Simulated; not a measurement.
Lu on a Gd site in RbGdS2, calculated

All numbers are calculated (PBE, collinear spin, no spin-orbit coupling; PAW set soft_2, 420 eV, k-mesh 2×2×2), not measured.

The relaxed host crystal (Kohn–Sham gap 1.73 eV):

```cif
data_structure
_symmetry_space_group_name_H-M 'P 1'
_symmetry_Int_Tables_number 1
_cell_length_a 8.0340
_cell_length_b 8.0340
_cell_length_c 8.0340
_cell_angle_alpha 29.801
_cell_angle_beta 29.801
_cell_angle_gamma 29.801
_cell_volume 113.42
loop_
_atom_site_label
_atom_site_type_symbol
_atom_site_fract_x
_atom_site_fract_y
_atom_site_fract_z
_atom_site_occupancy
Rb1 Rb 0.50000 0.50000 0.50000 1
Gd1 Gd 0.00000 0.00000 0.00000 1
S1 S 0.26903 0.26903 0.26903 1
S2 S 0.73097 0.73097 0.73097 1
```

Supercell of 16 atoms, rows of the matrix [[2,0,-2],[2,-2,0],[1,-1,-1]] times the cell vectors; Lu on a Gd site at (0.000, 0.000, 0.000) in fractions of the cell above. Atoms are relaxed at the host's cell. The cell loses 1 of its 4 Gd, so this is a heavily doped crystal.

Distances from the Lu atom (Å), by shell of the perfect crystal:

| shell | perfect crystal | relaxed, charge 0 |
| --- | --- | --- |
| 6 S | 2.81 | 2.76 |

```csv
charge,moment of the cell (μB),moment on Lu (μB),4f electrons on Lu,gap of the cell on the mesh (eV),carriers
0,21.00,0.00,14.0,1.75,none in the bands
```

On this mesh the host's own supercell has a gap of 1.74 eV.

Formation energy of the neutral defect: 0.24 eV, taking atoms from and to the elements' standard states (no corrections for gases), so it belongs to those chemical potentials alone.

Caveats: Gd without a U keeps its half-filled shell, but its 4f levels lie too near the Fermi level; open f or d shells may hold a state above the lowest; semilocal functionals make gaps too small, which shifts levels too; small supercell, so energies and levels can be off by tenths of an eV; the atoms kept the symmetry of the start, so a distorted state could lie lower.

Lutetium replaces gadolinium as an isovalent, trivalent ion. Its 4f shell is filled and carries no moment, so the cell's 21.00 μB comes from the half-filled 4f shells of the remaining Gd ions, aligned in parallel. With no charge to compensate, the substitution leaves no carriers in the bands, and the gap stays essentially that of the host. The closed shell also rules out transitions within the 4f shell of Lu, which therefore acts as a magnetic and optical diluent rather than an activator.

The shortening of the Lu–S distances from 2.81 to 2.76 Å follows the lanthanide contraction: the added 4f electrons screen the growing nuclear charge incompletely, and the ion shrinks. The surrounding lattice, held at the host's dimensions, probably keeps the sulfur shell from closing in fully, leaving the Lu–S bonds somewhat stretched. The parallel alignment of the Gd moments is no evidence of a ferromagnetic ground state, since no other spin arrangement was compared.

Time and hardware: 4 of the runs behind this (inputs of 4 to 16 atoms) took 6.6 to 33 s of wall time each, on 8 threads of Arm Neoverse V1. For example: PBE single point (16 atoms), 6.7 s; PBE relaxation (16 atoms), 26 s; PBE cell relaxation (4 atoms), 33 s. Launch command: `dft run input.yaml --threads 8 --pin off --max-ram 14336MiB --backend cpu --events-out ev --progress --plain --runs-dir out`. The times give a sense of scale, and aren't a controlled comparison. The machines were shared with other jobs. The program was a development build.
